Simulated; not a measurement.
**La vacancy in La3InN**

Computed with a plane-wave PAW code (scalar-relativistic, PAW set soft_2): PBE, no spin polarisation, 420 eV cutoff, k-mesh 3×3×3.

The relaxed host crystal (no gap at this level of theory):

```
La In N
1.0
     5.14200    0.00000    0.00000
     0.00000    5.14200    0.00000
     0.00000    0.00000    5.14200
La In N
3 1 1
Direct
  0.00000 0.50000 0.50000
  0.50000 0.00000 0.50000
  0.50000 0.50000 0.00000
  0.00000 0.00000 0.00000
  0.50000 0.50000 0.50000
```

Supercell of 20 atoms, rows of the matrix [[-1,1,1],[1,-1,1],[1,1,-1]] times the cell vectors; La vacancy at (0.000, 0.500, 0.500) in fractions of the cell above. Atoms are relaxed at the host's cell.

Distances from the empty La site (Å), by shell of the perfect crystal:

```
shell  perfect crystal  relaxed, charge 0
  2 N             2.57               2.71
```

```
charge  gap of the cell on the mesh (eV)
     0                              0.00
```

No formation energy is given, since most atoms moved, so the host may distort by itself.

Relaxed cell at charge 0:

```
La3InN V_La charge 0
1.0
    -5.1420    5.1420    5.1420
     5.1420   -5.1420    5.1420
     5.1420    5.1420   -5.1420
La In N
11 4 4
Direct
  0.0000 0.2500 0.7500
  0.0000 0.7500 0.2500
  0.5000 0.2500 0.2500
  0.7431 0.5207 0.7638
  0.2569 0.9793 0.7362
  0.2569 0.5207 0.2776
  0.7431 0.9793 0.2224
  0.7431 0.7638 0.5207
  0.2569 0.2776 0.5207
  0.2569 0.7362 0.9793
  0.7431 0.2224 0.9793
  0.5000 0.4897 0.0103
  0.0207 0.0103 0.0103
  0.9793 0.4897 0.4897
  0.5000 0.0103 0.4897
  0.5000 0.4867 0.4867
  0.0000 0.0000 0.5000
  0.0000 0.5000 0.0000
  0.5000 0.0133 0.0133
```

Caveats: most atoms moved far, the host may distort by itself; small supercell, so energies and levels can be off by tenths of an eV; the atoms kept the symmetry of the start, so a distorted state could lie lower.

Wall time of the runs, where recorded: PBE single point (20 atoms), 3 s; PBE cell relaxation (5 atoms), 4.1 s; PBE relaxation (19 atoms), 31 s. They ran on 8 threads of Arm Neoverse V1. Launch command: `dft run input.yaml --threads 8 --pin off --max-ram 14336MiB --backend cpu --events-out ev --progress --plain --runs-dir out`. This isn't a like-for-like benchmark. The machines were shared with other jobs. The program was a development build.
